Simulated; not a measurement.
All numbers below come from DFT PBE, scalar-relativistic, plane waves, PAW. All cells share a 420 eV cutoff and Γ-centred k meshes spaced at most about 0.3 Å⁻¹ (about 0.25 or finer for metals, 2π included). No spin polarisation in the final relaxations.

These are static total energies at zero pressure.

Two forms of Li4Si were relaxed alike.

A.

```yaml
crystal:
  lattice:
    - [-2.30166, 2.30166, 3.56840]
    - [2.30166, -2.30166, 3.56840]
    - [2.30166, 2.30166, -3.56840]
  atoms:
    - { symbol: Li, position: [0.75000, 0.25000, 0.50000] }
    - { symbol: Li, position: [0.25000, 0.75000, 0.50000] }
    - { symbol: Li, position: [0.34726, 0.34726, 0.00000] }
    - { symbol: Li, position: [0.65274, 0.65274, 0.00000] }
    - { symbol: Si, position: [0.00000, 0.00000, 0.00000] }
```

B.

```yaml
crystal:
  lattice:
    - [-2.89230, 2.89230, 2.87407]
    - [2.89230, -2.89230, 2.87407]
    - [2.89230, 2.89230, -2.87407]
  atoms:
    - { symbol: Li, position: [0.45815, 0.88070, 0.00000] }
    - { symbol: Li, position: [0.54185, 0.54185, 0.42255] }
    - { symbol: Li, position: [0.11930, 0.11930, 0.57745] }
    - { symbol: Li, position: [0.88070, 0.45815, 0.00000] }
    - { symbol: Si, position: [0.00000, 0.00000, 0.00000] }
```

Task: Which would you expect to be lower, and how large is the difference?

Result: B is lower, by 168 meV/atom. A has space group I4/mmm (No. 139), 15.1 Å³/atom and no gap on its mesh; B has space group I-42m (No. 121), 19.2 Å³/atom and no gap. Counting Li atoms around Si (those within 1.25 times the shortest such distance or 1.15 times the sum of covalent radii, 1.27 where that leaves under three; a plus sign parts nearer from farther groups), A has Si 2+8 and B has Si 8. The lower one is the more open, so pressure narrows the difference. In A, Li on a site of symmetry -4m2 is surrounded by 4 Li at 2.40 Å and 4 Si at 2.91 Å; around Li on a site of symmetry 4mm lie 1 Li at 2.18 Å, 4 Li at 2.40 Å and 1 Si at 2.48 Å; Si is surrounded by 2 Li at 2.48 Å and 8 Li at 2.91 Å. In B, around Li lie 2 Si at 2.55–2.57 Å, 8 Li at 2.94–3.13 Å and 1 Li at 3.46 Å; around Si lie 8 Li at 2.55–2.57 Å. Both come from invented guesses.

The zero gap of I-42m may come from the functional, which often closes small gaps. Cells relaxed within their symmetry can be saddle points.

Cost: of two of the runs behind this (PBE cell relaxation; inputs of 5 atoms), the shorter took 64 s of wall time and the longer 2.2 min, on one thread of AMD EPYC 9R14 (Zen 4). Launch command: `dft run input.yaml --threads 1 --pin off --max-ram 2560MiB --backend cpu --events-out ev --progress --plain --runs-dir out`. The hosts were shared with other jobs. The program was a development build.
